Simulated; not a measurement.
Theory: DFT PBE, scalar-relativistic, plane waves, PAW. Settings: cutoff 420 eV, Γ-centred meshes spaced at most about 0.3 Å⁻¹, and about 0.25 Å⁻¹ or finer for metals (2π included), Gaussian smearing. Spin is collinear in cells that carry moments; the others ran without spin or lost their moments.

Each guess is relaxed in cell and atoms at zero pressure, on a coarse mesh first where it starts far from rest and then on a converged one. The steps can't lower the symmetry of the start, but it can rise. Energies are static (0 K, no zero-point motion).

Two unrelaxed guesses for Al4Os:

A.

```yaml
crystal:
  lattice:
    - [3.33437, 0.00000, 0.00000]
    - [-1.66719, 2.88765, 0.00000]
    - [0.00000, 0.00000, 7.93672]
  atoms:
    - { symbol: Al, position: [0.33333, 0.66667, 0.34832] }
    - { symbol: Al, position: [0.66667, 0.33333, 0.34832] }
    - { symbol: Al, position: [0.66667, 0.33333, 0.65168] }
    - { symbol: Al, position: [0.33333, 0.66667, 0.65168] }
    - { symbol: Os, position: [0.00000, 0.00000, 0.50000] }
```

B.

```yaml
crystal:
  lattice:
    - [4.29108, 0.00000, 0.00000]
    - [0.00000, 4.29108, 0.00000]
    - [0.00000, 0.00000, 4.29108]
  atoms:
    - { symbol: Al, position: [0.50000, 0.00000, 0.00000] }
    - { symbol: Al, position: [0.00000, 0.50000, 0.00000] }
    - { symbol: Al, position: [0.00000, 0.00000, 0.50000] }
    - { symbol: Al, position: [0.00000, 0.00000, 0.00000] }
    - { symbol: Os, position: [0.50000, 0.50000, 0.50000] }
```

Problem. Which guess leads to the lower structure, and by how much?

Solution. A ends lower, by 1.28 eV/atom. A: P6/mmm at 15.3 Å³/atom → P6/mmm at 17.1 Å³/atom; B: Pm-3m at 15.8 Å³/atom → Pm-3m at 20.3 Å³/atom. Counting all near atoms (those within 1.25 times the shortest distance at each site; a plus sign parts nearer from farther groups; a slash parts the counts of unlike sites), the end of A has Al 8, Os 12 and the end of B has Al 2/6, Os 12+8. End of A. Conventional cell: a = 4.297 Å, c = 5.360 Å. Al is surrounded by 3 Al at 2.48 Å, 2 Al at 2.66–2.70 Å and 3 Os at 2.81 Å; Os is surrounded by 12 Al at 2.81 Å. End of B. Conventional cell: a = 4.661 Å. Around Al on a site of symmetry 4/mmm lie 2 Al at 2.33 Å, 4 Os at 3.30 Å and 8 Al at 3.30 Å; Al on a site of symmetry m-3m has 6 Al at 2.33 Å; Os is surrounded by 12 Al at 3.30 Å.

Ends held by symmetry can be saddle points. Even the lowest of the cells shown lies +0.20 eV/atom against the elements. These runs have no spin–orbit coupling, which can matter for Os. Another magnetic order may lie lower. Some structure types and database cells were kept out of the candidates from the start, so a known form may be missing.
